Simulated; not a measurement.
CdTe (honeycomb monolayer) was relaxed with 5 functionals in a plane-wave code, cell and atoms free, the symmetry of the start kept (meshes: PBE 6×6×1, r2SCAN 6×6×1, PBEsol 6×6×1, LDA 6×6×1, HSE06 6×6×1). No spin polarisation. The prototype was imposed, so other structures may be more stable.

The HSE06 result:
```yaml
crystal:
  lattice:
    - [4.70079, 0.00000, 0.00000]
    - [-2.35039, 4.07100, 0.00000]
    - [0.00000, 0.00000, 24.60000]
  atoms:
    - { symbol: Cd, position: [0.33333, 0.66667, 0.32595] }
    - { symbol: Te, position: [0.66667, 0.33333, 0.34072] }
```
Periodic in the plane only; c spans the vacuum.

In-plane lattice: a = 4.701 Å, b = 4.701 Å, γ = 120.0°; thickness between the outer nuclei 0.36 Å. Cd is surrounded by 3 Te at 2.74 Å; Te is surrounded by 3 Cd at 2.74 Å.

Q: What lattice does LDA give?

A: a = 4.586 Å; the area differs by -4.8 % from HSE06's. Around Cd lie 3 Te at 2.69 Å; around Te lie 3 Cd at 2.69 Å.

Q: What lattice does PBEsol give?

A: a = 4.637 Å; the area differs by -2.7 % from HSE06's. Cd is surrounded by 3 Te at 2.72 Å; Te is surrounded by 3 Cd at 2.72 Å.

Q: Held at the r2SCAN cell, what mean stress do LDA and PBE find, and does its sign point to their own minimum?

A: Yes. LDA -1.19 N/m, and its relaxed area is -4.5 % from r2SCAN's; PBE +0.45 N/m, and its relaxed area is +1.0 % from r2SCAN's. Compression counts positive, so a positive stress asks for a larger cell.

Run times: 7 timed runs behind this (inputs of 2 atoms) needed 4.8 s to 2.4 min of wall time each (median 26 s), on 2 threads of AMD EPYC 7R13 (Zen 3), plus one NVIDIA H100 GPU for 5 of the runs. For example: LDA single point, 4.8 s on 2 threads; HSE06 relaxation, 2.4 min on one NVIDIA H100 GPU, with 2 threads. Each time covers all that its run computed. The hosts were shared, so the times are rough. The program was a development build.
